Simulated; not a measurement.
All numbers below come from DFT PBE, scalar-relativistic, plane waves, PAW. Settings: cutoff 420 eV, Γ-centred meshes spaced at most about 0.3 Å⁻¹, and about 0.25 Å⁻¹ or finer for metals (2π included), Gaussian smearing. No spin polarisation.

These are static total energies at zero pressure.

Question: Order these relaxed structures of GaB3Sb4 by energy, lowest first, with the energy over the lowest of them.
1.

```
Ga B Sb
1.0
     3.84680    0.00000    0.00000
    -1.92340    3.33143    0.00000
     0.00000    0.00000   12.97737
Ga B Sb
1 3 4
Cartesian
  0.0000 0.0000 3.3219
  0.0000 0.0000 9.7372
  1.9234 1.1105 12.7710
  1.9234 1.1105 6.6996
  0.0000 0.0000 5.9722
  0.0000 0.0000 12.0412
  1.9234 1.1105 2.0887
  1.9234 1.1105 9.0082
```

2.

```
Ga B Sb
1.0
     3.87658    0.00000    0.00000
     0.00000    3.91134    5.54929
     0.00000   -3.91134    5.54929
Ga B Sb
1 3 4
Cartesian
  1.9383 0.0000 5.5310
  0.0000 -1.9374 8.3307
  1.9383 0.0000 11.0786
  0.0000 1.9374 8.3307
  1.9383 2.0818 4.0792
  0.0000 0.0000 1.3796
  0.0000 0.0000 7.1346
  1.9383 -2.0818 4.0792
```

3.

```
Ga B Sb
1.0
     3.86614    0.00000    0.00000
     0.00000    3.86614    0.00000
     0.00000    0.00000   11.16601
Ga B Sb
1 3 4
Direct
  0.00000 0.00000 0.50000
  0.00000 0.00000 0.00000
  0.50000 0.50000 0.23101
  0.50000 0.50000 0.76899
  0.50000 0.00000 0.11551
  0.00000 0.50000 0.34639
  0.50000 0.00000 0.65361
  0.00000 0.50000 0.88449
```

Answer: 3 (0 meV/atom), 1 (30 meV/atom), 2 (43 meV/atom). Forms: cell 3 P-4m2; cell 1 P3m1; cell 2 Amm2. Counting Sb atoms around B and Ga (those within 1.25 times the shortest such distance or 1.15 times the sum of covalent radii): cell 3 has Ga 4, B 4; cell 1 has Ga 4, B 4; cell 2 has Ga 4, B 4. All come from invented guesses. The lowest form computed isn't among them: it has Ga and B ordered on zinc blende sites, space group I-42m (No. 121), 20.8 Å³/atom and lies 5 meV/atom below the best shown. Even the lowest of the cells shown lies +0.34 eV/atom against the elements.

The k mesh leaves some 4 meV/atom of noise in the energy of each metallic cell. These runs have no spin–orbit coupling, which can matter for Sb. Cells relaxed within their symmetry can be saddle points. Some candidate types were left out of the draw beforehand, so a known form may be missing.
